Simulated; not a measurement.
input.yaml

```yaml
crystal:
  lattice:
    - [0.0, 2.8005020785, 2.8005020785]
    - [2.8005020785, 0.0, 2.8005020785]
    - [2.8005020785, 2.8005020785, 0.0]
  atoms:
    - { symbol: Ca, position: [0.0, 0.0, 0.0] }
hamiltonian:
  xc: revpbe0
  pseudopotentials:
    kind: paw
    paw:
      Ca: "pseudopotentials/Ca.paw"
basis:
  ecutwfc: 420
  fft_grid_basis: typed
kpoints:
  mp_grid: { grid: [5, 5, 5], shift: [0, 0, 0] }
magnetization:
  spin_polarized: false
scf:
  occupations: { method: fermi_dirac, width: 0.1 }
```

Output

```
Engine: dft, x86_64-unknown-linux-gnu
Pseudopotentials: kind: paw
Pseudopotential: Ca, paw, valence charge 10, recommended cutoff 420 eV (normal) 
Functional definition: revPBE0
  parameter a = 0.25
  parameter kappa = 1.245
  parameter beta = 0.06672455060314922
  exchange = (1 - a)*pbe_x(kappa = kappa, mu = beta*pi^2/3) + a*exact_x
  correlation = pbe_c(beta = beta)
Crystal: 1 atoms, lattice volume = 43.928 Å³
Basis set: ecut = 420 eV, 869 PW (Γ)
Bands: 9, of which v1, the nominal top of the filled ones, is band 5 counted from 1 (4 counted from 0)
Symmetry: 48 space group operations
Space group: Fm-3m (ITA 225), of the structure as read, at distance tolerance 3.5e-5 Å
k-points: 10 of 125
Non-local potential: Ca, projectors of the file, l = 0: 3, l = 1: 2, l = 2: 2
PAW form: soft (Blöchl's): semilocal exchange-correlation on the pseudo side does not see the compensation charge
PAW frozen core: Ca, regenerated for the run's functional, and the local potential with it (the file was generated under x = pbe(κ = 0.804, μ = 0.2195149727645171), c = pbe(β = 0.06672455060314922))
PAW one-centre angular grid: Ca, 110 points (default); XC on 64 Gauss nodes
Initial density: superposition of atomic densities (neutral atoms: chi_scale 0, normalization atom), corrected by the library's trained network
Initial wavefunctions: pseudopotential atomic-orbital guess
Functional: x = revpbe(κ = 1.245, μ = 0.2195149727645171), c = pbe(β = 0.06672455060314922), warm-up for x = 0.75 revpbe(κ = 1.245, μ = 0.2195149727645171) + 0.25 exact, c = pbe(β = 0.06672455060314922)
SCF iter   1: F=—  HF=-1819.994593 eV  |F-HF|=—  |Δ(HF+E_count)|=         —  Δρ=1.14e-3  dr2=2.83e-4  ethr=1.77e-3  ⟨swp⟩=11.0  Hψ=529  notcnv=0
SCF iter   2: F=—  HF=-1819.995152 eV  |F-HF|=—  |Δ(HF+E_count)|=   5.59e-4  Δρ=7.15e-4  dr2=1.34e-4  ethr=2.83e-6  ⟨swp⟩=3.6  Hψ=228  notcnv=0
iter 3 solved again at ethr=1.24e-7 eV; its pass at ethr=1.34e-6 eV (dr2=1.24e-5 eV) is discarded
SCF iter   3: F=—  HF=-1819.995369 eV  |F-HF|=—  |Δ(HF+E_count)|=   2.17e-4  Δρ=2.47e-4  dr2=1.36e-5  ethr=1.24e-7  ⟨swp⟩=3.4  Hψ=370  notcnv=0
SCF iter   4: F=—  HF=-1819.995363 eV  |F-HF|=—  |Δ(HF+E_count)|=   5.94e-6  Δρ=9.98e-5  dr2=1.71e-6  ethr=1.24e-7  ⟨swp⟩=3.5  Hψ=187  notcnv=0
SCF iter   5: F=—  HF=-1819.995364 eV  |F-HF|=—  |Δ(HF+E_count)|=   4.54e-7  Δρ=4.41e-5  dr2=4.75e-7  ethr=1.71e-8  ⟨swp⟩=3.7  Hψ=217  notcnv=0
SCF iter   6: F=—  HF=-1819.995363 eV  |F-HF|=—  |Δ(HF+E_count)|=   2.40e-7  Δρ=1.35e-5  dr2=4.18e-8  ethr=4.75e-9  ⟨swp⟩=3.4  Hψ=188  notcnv=0
SCF iter   7: F=-1819.995363 eV  HF=-1819.995363 eV  |F-HF|=3.62e-10  |Δ(HF+E_count)|=   1.52e-8  Δρ=1.87e-6  dr2=7.02e-10  ethr=4.18e-10  ⟨swp⟩=4.0  Hψ=219  notcnv=0
SCF 1 converged in 7 iterations: F = -1819.995363 eV  dr2 = 7.02e-10
Initial density: handed on by an earlier stage of this run
Initial wavefunctions: those handed on with the density
Functional: x = 0.75 revpbe(κ = 1.245, μ = 0.2195149727645171) + 0.25 exact, c = pbe(β = 0.06672455060314922)
Frozen-core exchange: fock
iter 1 solved again at ethr=1.79e-5 eV; its pass at ethr=1.00e-1 eV (dr2=1.79e-3 eV) is discarded
SCF iter   1: F=—  HF=-1820.161367 eV  |F-HF|=—  |Δ(HF+E_count)|=         —  Δρ=2.54e-3  dr2=8.78e-3  ethr=1.79e-5  ⟨swp⟩=5.6  Hψ=505  notcnv=0
eigensolver tolerance schedule calibrated: the retry pair's looser diagonalisation under-reported the residual by θ = 0.67 (0.18/decade); ethr = c·dr2/N_el runs at the constant in force after the calibration composes with the one it found (an armed cap, an earlier calibration), c = 3.1e-2
SCF iter   2: F=—  HF=-1820.158573 eV  |F-HF|=—  |Δ(HF+E_count)|=   2.79e-3  Δρ=9.53e-4  dr2=3.58e-3  ethr=1.70e-5  ⟨swp⟩=3.5  Hψ=274  notcnv=0
SCF iter   3: F=—  HF=-1820.170486 eV  |F-HF|=—  |Δ(HF+E_count)|=   1.19e-2  Δρ=8.66e-4  dr2=1.94e-3  ethr=1.71e-6  ⟨swp⟩=4.3  Hψ=246  notcnv=0
SCF iter   4: F=—  HF=-1820.170219 eV  |F-HF|=—  |Δ(HF+E_count)|=   2.68e-4  Δρ=1.97e-4  dr2=1.15e-3  ethr=1.71e-6  ⟨swp⟩=3.5  Hψ=178  notcnv=0
SCF iter   5: F=—  HF=-1820.172815 eV  |F-HF|=—  |Δ(HF+E_count)|=   2.60e-3  Δρ=4.43e-4  dr2=6.68e-4  ethr=7.27e-8  ⟨swp⟩=4.5  Hψ=255  notcnv=0
SCF iter   6: F=—  HF=-1820.172762 eV  |F-HF|=—  |Δ(HF+E_count)|=   5.34e-5  Δρ=6.89e-5  dr2=4.58e-4  ethr=7.27e-8  ⟨swp⟩=4.2  Hψ=175  notcnv=0
Mixer restart at iter 6: flushing history
SCF iter   7: F=—  HF=-1820.173765 eV  |F-HF|=—  |Δ(HF+E_count)|=   1.00e-3  Δρ=2.75e-4  dr2=2.39e-4  ethr=5.37e-9  ⟨swp⟩=5.1  Hψ=273  notcnv=0
SCF iter   8: F=—  HF=-1820.174100 eV  |F-HF|=—  |Δ(HF+E_count)|=   3.36e-4  Δρ=1.69e-4  dr2=9.17e-5  ethr=5.37e-9  ⟨swp⟩=4.6  Hψ=222  notcnv=0
SCF iter   9: F=-1820.174270 eV  HF=-1820.174270 eV  |F-HF|=9.65e-8  |Δ(HF+E_count)|=   1.70e-4  Δρ=2.05e-5  dr2=1.14e-6  ethr=5.37e-9  ⟨swp⟩=4.8  Hψ=240  notcnv=0
SCF 2 stopped early in 9 iterations: F = -1820.174270 eV  dr2 = 1.14e-6
hybrid outer 1: dexx = +3.103e-2 eV, tail = 1.44e-5 eV
Frozen-core exchange: fock
SCF iter   1: F=—  HF=-1820.174411 eV  |F-HF|=—  |Δ(HF+E_count)|=         —  Δρ=3.44e-5  dr2=1.15e-6  ethr=7.20e-7  ⟨swp⟩=4.6  Hψ=243  notcnv=0
SCF iter   2: F=—  HF=-1820.174428 eV  |F-HF|=—  |Δ(HF+E_count)|=   1.73e-5  Δρ=1.94e-5  dr2=1.08e-7  ethr=1.99e-9  ⟨swp⟩=3.8  Hψ=196  notcnv=0  defer=1
SCF iter   3: F=-1820.174428 eV  HF=-1820.174428 eV  |F-HF|=2.50e-9  |Δ(HF+E_count)|=   7.80e-8  Δρ=7.29e-6  dr2=1.51e-8  ethr=8.47e-10  ⟨swp⟩=3.9  Hψ=195  notcnv=0  defer=1
SCF 3 converged in 3 iterations: F = -1820.174428 eV  dr2 = 1.51e-8
hybrid outer 2: dexx = +2.506e-6 eV, tail = 3.63e-8 eV, Δε = 1.88e-3 eV (about 1.31e-4 eV left of the loop's levels)
hybrid SCF converged: 2 outer / 12 inner (+7 warm-up), last move |dexx| = 2.51e-6 eV, tail = 3.63e-8 eV
Stability not checked: this state was not tested for a lower state beside it, because the functional holds exact exchange (a hybrid, or Hartree-Fock), whose exchange loop this test does not read (fock_operator; see scf.lower_state_search)
Free energy (F): -1820.174428 eV
Frozen-core exchange: fock
Harris-Foulkes:  -1820.174428 eV  (|F-HF|=2.50e-9)
Internal energy: -1820.161326 eV  (E = F + TS)
E sigma→0 (E₀):  -1820.167877 eV
Entropy (-TS):   -0.013102 eV (-13.102 meV/atom)
Fermi energy:    4.814860 eV
--- Per-component energies (eV) ---
  E_band       = -202.742170
  E_kinetic    = 274.961238
  E_local      = -857.448726  (includes V_loc(G=0)·N_el)
  E_nonlocal   = 62.330146
  E_hartree    = 286.758723
  E_xc         = -104.847364
  E_vxc        = -130.248973  (∫ρ·V_xc dr)
  E_exx        = -31.853216  (= α·E_x^exact, valence–valence)
  E_paw        = -860.525951  (= ΣΔE_a)
  E_vpaw       = -62.147396  (= ΣTr[D̂ρ^β])
  E_aug_tail   = -0.000006  (compensation charges beyond the density's cutoff)
  E_ewald      = -589.362073
  E_core_change = -0.174096  (= ΣΔE_core)
  E_smearing   = -0.013102  (= −TS)
  E_closure    = 0.000000  (closes the sum)
  Σ components = -1820.174428   (vs F -1820.174428, Δ=2.27e-13)
--- Band table (eV; the first three rows and the last of 10) ---
  k-point 0: bands = ["-41.4923", "-20.8719", "-20.8719", "-20.8719", "-0.4265", "8.3880", "8.3880"]
  k-point 1: bands = ["-41.4884", "-20.9164", "-20.8777", "-20.8777", "0.3464", "7.5662", "8.5333"]
  k-point 2: bands = ["-41.4819", "-20.9865", "-20.8872", "-20.8872", "2.4689", "5.6442", "8.2766"]
  k-point 9: bands = ["-41.4781", "-20.9653", "-20.9356", "-20.9094", "3.9829", "6.2619", "6.4185"]
  guard bands above this table: 2 of the run's 9 bands. The solve was not asked for them (output.publish_guard_bands: true or output.eigenvalues: true publishes all)
```

Run time: the run behind this took 1.6 s (wall time) on 4 threads (processor not recorded). The program was a development build.
